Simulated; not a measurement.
## Relaxing an invented Al₃Cu₂ structure

Theory: DFT PBE, scalar-relativistic, plane waves, PAW. Cutoff 420 eV, Gaussian smearing, Γ-centred meshes. Cell and atoms relax first on a coarse mesh, the cell is then made exact in the group found at 0.06 to 0.08 Å, and last on a converged mesh; the steps can't lower the symmetry of their start. No spin polarisation.

A trial structure of Al₃Cu₂ was built thus: species swapped into a database cell of Ti2Pd3 (Cmcm, No. 63), with Cu on the Ti sites and Al on the Pd sites. The dimensions are guesses.

```
Al Cu
1.0
     7.14352   -2.31304    0.00000
     7.14352    2.31304    0.00000
     0.00000    0.00000    4.59618
Al Cu
6 4
Direct
  0.28000 0.72000 0.25000
  0.72000 0.28000 0.75000
  0.48000 0.92000 0.25000
  0.52000 0.08000 0.75000
  0.92000 0.48000 0.75000
  0.08000 0.52000 0.25000
  0.90000 0.30000 0.25000
  0.10000 0.70000 0.75000
  0.30000 0.90000 0.75000
  0.70000 0.10000 0.25000
```

The zero of energy is the elements' standard structures at the same level; no fitted shifts are applied.

**Question.** Which structure results?

**Answer.** The symmetry stays Cmcm (No. 63). The volume per atom shrinks by 6.3 %, from 15.2 to 14.2 Å³. The shortest distance goes from 2.64 Å (Al–Cu) to 2.60 Å (Al–Cu). Conventional cell: a = 13.766 Å, b = 4.604 Å, c = 4.491 Å. Al on a site of symmetry m2m is surrounded by 8 Cu at 2.65–2.73 Å, 2 Al at 2.69 Å and 2 Al at 2.85 Å; Al on a site of symmetry m has 5 Cu at 2.60–2.81 Å and 7 Al at 2.69–2.86 Å; Cu has 9 Al at 2.60–2.81 Å and 3 Cu at 2.79 Å.

```cif
data_structure
_symmetry_space_group_name_H-M 'Cmcm'
_symmetry_Int_Tables_number 63
_cell_length_a 13.7660
_cell_length_b 4.6036
_cell_length_c 4.4906
_cell_angle_alpha 90.000
_cell_angle_beta 90.000
_cell_angle_gamma 90.000
_cell_volume 284.59
loop_
_atom_site_label
_atom_site_type_symbol
_atom_site_symmetry_multiplicity
_atom_site_Wyckoff_symbol
_atom_site_fract_x
_atom_site_fract_y
_atom_site_fract_z
_atom_site_occupancy
Al1 Al 4 c 0.00000 0.69106 0.75000 1
Al2 Al 8 g 0.69508 0.19173 0.75000 1
Cu1 Cu 8 g 0.60116 0.68063 0.75000 1
```

**Question.** How does it come out in energy, and is it a metal?

**Answer.**

| Item | Value |
| --- | --- |
| Formation energy | −0.08 eV/atom |
| Gap on the 8×8×8 mesh of the 10-atom cell | 0 eV (a metal) |

The last run used Gaussian smearing of 0.10 eV. A structure relaxed within its symmetry needn't be a true minimum. Another cell of the same search, in P-3m1, lies 77 meV/atom lower, so this cell isn't the stable form at this level.

Timing: 3 of the runs behind this (PBE cell relaxation; inputs of 5 to 10 atoms) took 45 s to 6.9 min of wall time each, on one thread of AMD EPYC 7R43 (Zen 3). Launch command: `dft run input.yaml --threads 1 --pin off --max-ram 2560MiB --backend cpu --events-out ev --progress --plain --runs-dir out`. The hosts were shared with other jobs. The program was a development build.
